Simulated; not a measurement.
The calculation used DFT PBE, scalar-relativistic, plane waves, PAW. All cells share a 420 eV cutoff and Γ-centred k meshes spaced at most about 0.3 Å⁻¹ (about 0.25 or finer for metals, 2π included). Spin is collinear in cells that carry moments; the others ran without spin or lost their moments.

These are static total energies at zero pressure.

Question: Which of these relaxed structures of ZrNbSe₃ is the lowest in energy?
A.
(no moments)
```
CELL_PARAMETERS angstrom
5.78466 0.00000 0.00000
0.00000 5.78466 0.00000
0.00000 0.00000 6.82426
ATOMIC_POSITIONS crystal
Zr 0.50000 0.50000 0.00000
Zr 0.00000 0.00000 0.00000
Nb 0.50000 0.00000 0.29865
Nb 0.00000 0.50000 0.70135
Se 0.25000 0.25000 0.50000
Se 0.25000 0.75000 0.50000
Se 0.75000 0.75000 0.50000
Se 0.75000 0.25000 0.50000
Se 0.50000 0.00000 0.92250
Se 0.00000 0.50000 0.07750
```

B.
(no moments)
```
CELL_PARAMETERS angstrom
4.68713 0.00000 0.00000
0.00000 4.68713 0.00000
0.00000 0.00000 6.91714
ATOMIC_POSITIONS crystal
Zr 0.00000 0.00000 0.75554
Nb 0.50000 0.50000 0.71975
Se 0.50000 0.50000 0.05769
Se 0.50000 0.00000 0.55451
Se 0.00000 0.50000 0.55451
```

C.
(parallel moments up to 2.1 μB)
```
CELL_PARAMETERS angstrom
4.73029 0.00000 0.00000
0.00000 4.73029 0.00000
0.00000 0.00000 5.63462
ATOMIC_POSITIONS crystal
Zr 0.00000 0.00000 0.50000
Nb 0.50000 0.50000 0.00000
Se 0.00000 0.50000 0.68721
Se 0.50000 0.00000 0.31279
Se 0.00000 0.00000 0.00000
```

D.
(no moments)
```
CELL_PARAMETERS angstrom
4.14155 0.00000 0.00000
-2.07077 3.58669 0.00000
0.00000 0.00000 8.46048
ATOMIC_POSITIONS crystal
Zr 0.00000 0.00000 0.00000
Nb 0.33333 0.66667 0.50000
Se 0.33333 0.66667 0.18118
Se 0.33333 0.66667 0.81883
Se 0.66667 0.33333 0.50000
```

Answer: D. The next of these, B, lies 79 meV/atom higher. Forms: D P-6m2; B P4mm; C P-4m2; A P4/nmm. Counting Se atoms around Nb and Zr (those within 1.25 times the shortest such distance or 1.15 times the sum of covalent radii, 1.27 where that leaves under three; a plus sign parts nearer from farther groups): D has Zr 6, Nb 3+2; B has Zr 4, Nb 1+4; C has Zr 6, Nb 4+4; A has Zr 4, Nb 5. All come from invented guesses.

No dispersion correction is applied, so the spacing and binding between layers, chains or molecules are poorly described (P4mm), and this can change margins and order among such cells. In P-6m2, P4mm an odd number of electrons in the primitive cell allows no gap without spin; a larger cell or a magnetic state could open one. A magnetic state wasn't ruled out in cells without spin, among them P-6m2, P4mm. The magnetic state reached may not be the lowest. Cells relaxed within their symmetry can be saddle points. Some structure types and database cells were kept out of the candidates from the start, so a known form may be missing.
